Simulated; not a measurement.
The calculation used DFT PBE, scalar-relativistic, plane waves, PAW. Settings: cutoff 420 eV, Γ-centred meshes spaced at most about 0.3 Å⁻¹, and about 0.25 Å⁻¹ or finer for metals (2π included), Gaussian smearing. No spin polarisation.

Temperature and zero-point effects are left out.

Question: Which of these relaxed structures of HfB3N is the lowest in energy?
1.

Space group P4/mmm (No. 123). a = 3.494 Å, b = 3.494 Å, c = 4.539 Å, α = 90.00°, β = 90.00°, γ = 90.00°
| atom | site | symmetry | x | y | z |
| --- | --- | --- | --- | --- | --- |
| Hf | 1d | 4/mmm | 0.5000 | 0.5000 | 0.5000 |
| B | 2g | 4mm | 0.0000 | 0.0000 | 0.3387 |
| B | 1a | 4/mmm | 0.0000 | 0.0000 | 0.0000 |
| N | 1c | 4/mmm | 0.5000 | 0.5000 | 0.0000 |

2.

Space group R32:H (No. 155). a = 6.288 Å, b = 6.288 Å, c = 4.394 Å, α = 90.00°, β = 90.00°, γ = 120.00°
| atom | site | symmetry | x | y | z |
| --- | --- | --- | --- | --- | --- |
| Hf | 3a | 32 | 0.0000 | 0.0000 | 0.0000 |
| B | 9e | .2 | 0.0000 | 0.2428 | 0.5000 |
| N | 3b | 32 | 0.0000 | 0.0000 | 0.5000 |

Answer: 2. The other, cell 1, lies 0.53 eV/atom higher. Counting B or Hf atoms around N (for each partner element, those within 1.25 times its shortest distance or 1.15 times the sum of covalent radii, where it is the nearest in units of that sum or under 1.3): cell 2 has N 5; cell 1 has N 2. Cell 2 and cell 1 both hold B–B chains. Both come from invented guesses.

These runs have no spin–orbit coupling, which can matter for Hf. Cells relaxed within their symmetry can be saddle points. Some structure types and database cells were kept out of the candidates from the start, so a known form may be missing.
